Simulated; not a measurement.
Optical constants of BeCuGe

Theory: DFT PBE, scalar-relativistic, plane waves, PAW. Settings: 420 eV plane-wave cutoff, Γ-centred 16×12×12 mesh, Fermi-Dirac smearing of 0.15 eV. No spin polarisation.

Relaxed structure:
```
CELL_PARAMETERS angstrom
2.60289 0.00000 0.00000
0.00000 1.89691 4.24664
0.00000 -1.89691 4.24664
ATOMIC_POSITIONS crystal
Be 0.00000 0.93343 0.93343
Cu 0.50000 0.38745 0.38745
Ge 0.50000 0.67907 0.67907
```

The cell was built by swapping an element in a database structure (itself possibly hypothetical) and relaxing; it need not be the stable form of this composition. In a metal these results depend on the k mesh and the smearing.

Independent-particle response (no local fields, no excitons) on a 26×20×20 mesh, broadened by 0.1 eV; the Drude term is undamped and its weight carries the smearing above, which sets much of it in a semimetal. The run couldn't bound its error over part or most of this range, so small peaks and near ties are unsure. Light polarised along x. ε₁ lacks the small share of bands above those solved.

(1) Tabulate ε₁ and ε₂ against photon energy.

(2) Where is the highest local maximum of ε₂ between 0.3 and 12 eV?

## Answers

(1)
```csv
E (eV),ε₁,ε₂
0.2,-1589.30,41.73
0.5,-198.99,62.73
0.8,-15.50,92.32
1.1,-92.44,112.48
1.4,-66.60,51.04
1.7,-53.27,32.92
2.0,-41.61,16.95
2.3,-30.76,9.45
2.6,-21.30,6.04
2.9,-15.14,5.88
3.2,-11.70,5.70
3.5,-9.07,5.51
3.8,-7.19,6.42
4.1,-7.07,6.67
4.4,-6.95,6.11
4.7,-6.56,5.39
5.0,-6.07,4.83
5.3,-5.73,4.08
5.6,-5.25,3.54
5.9,-4.59,3.11
6.2,-4.19,2.98
6.5,-3.93,2.59
6.8,-3.50,2.25
7.1,-3.20,2.19
7.4,-2.94,1.88
7.7,-2.51,1.73
8.0,-2.34,1.71
8.3,-2.13,1.60
8.6,-1.96,1.54
8.9,-1.81,1.45
9.2,-1.71,1.40
9.5,-1.58,1.32
9.8,-1.52,1.25
10.1,-1.47,1.12
10.4,-1.33,0.95
10.7,-1.17,0.86
11.0,-0.99,0.81
11.3,-0.87,0.79
11.6,-0.73,0.78
11.9,-0.66,0.87
```

(2) At 1.0 eV, where ε₂ = 150.8.

Time and hardware: the PBE single point behind this (3 atoms in its input) took 8.3 min of wall time on one thread (processor not recorded). The program was a development build.
